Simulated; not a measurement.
**A strain series on LuAs (zincblende): uniaxial along z, other directions held**

LuAs built on the zincblende prototype, relaxed with r2SCAN in a plane-wave code, then strained (uniaxial along z, other directions held; changes of length per length, axes as in the cell below) with the atoms relaxed again within the symmetry that is left. The symmetry is F-43m (No. 216, cubic); conventional cell a = 6.311 Å, 31.42 Å³ an atom. Lu has 4 As at 2.73 Å; As has 4 Lu at 2.73 Å. These are computed values for a spin-unpolarised cell that may be hypothetical; none is a measurement.

```
Lu As
1.0
     0.00000    3.15538    3.15538
     3.15538    0.00000    3.15538
     3.15538    3.15538    0.00000
Lu As
1 1
Direct
  0.00000 0.00000 0.00000
  0.25000 0.25000 0.25000
```

Gaps are the least over each mesh (PBE 8×8×8, r2SCAN 8×8×8, HSE06 6×6×6 when unstrained) and the special points, which keep their unstrained names; stress is the change from the unstrained cell, compression positive.

```
strain (%)  gap, PBE (eV)  gap, r2SCAN (eV)  gap, HSE06 (eV)  edges, HSE06  stress along the strain, r2SCAN (GPa)  energy rise, r2SCAN (meV/atom)
     -5.96          1.391             1.726            2.099             X                                  +3.74                            21.7
     -4.03          1.476             1.811            2.191             X                                  +2.55                             9.9
       0.0          1.648             1.982            2.373             X                                   0.00                             0.0
     +5.25          1.506             1.831            2.216             X                                  -3.39                            17.7
```

Between zero and the nearest strains the slope of the HSE06 gap against strain is +0.045 eV per percent for negative and -0.030 for positive strain; it falls either way, as happens when edge states split or other valleys take over.

The runs are scalar-relativistic, without spin-orbit coupling.

The meshes of the hybrids are coarse, so their gaps aren't converged to the digits shown.

Cost: 15 timed runs behind this (inputs of 2 atoms) needed 3 s to 4 min of wall time each (median 20 s), on 2 to 4 threads of Arm Neoverse N1 or Arm Neoverse V2 (where recorded). For example: PBE single point (3 runs), 3 to 7.5 s each on 4 threads; PBE band structure, 9.6 s on 2 threads; r2SCAN single point (4 runs), 6.7 to 20 s each on 2 to 4 threads; PBE relaxation, 22 s on 2 threads; r2SCAN relaxation, 27 s on 2 threads; HSE06 single point (4 runs), 60 s to 4 min each on 2 to 4 threads. This isn't a like-for-like benchmark. Some hosts were shared, so the times are rough. The program was a development build.
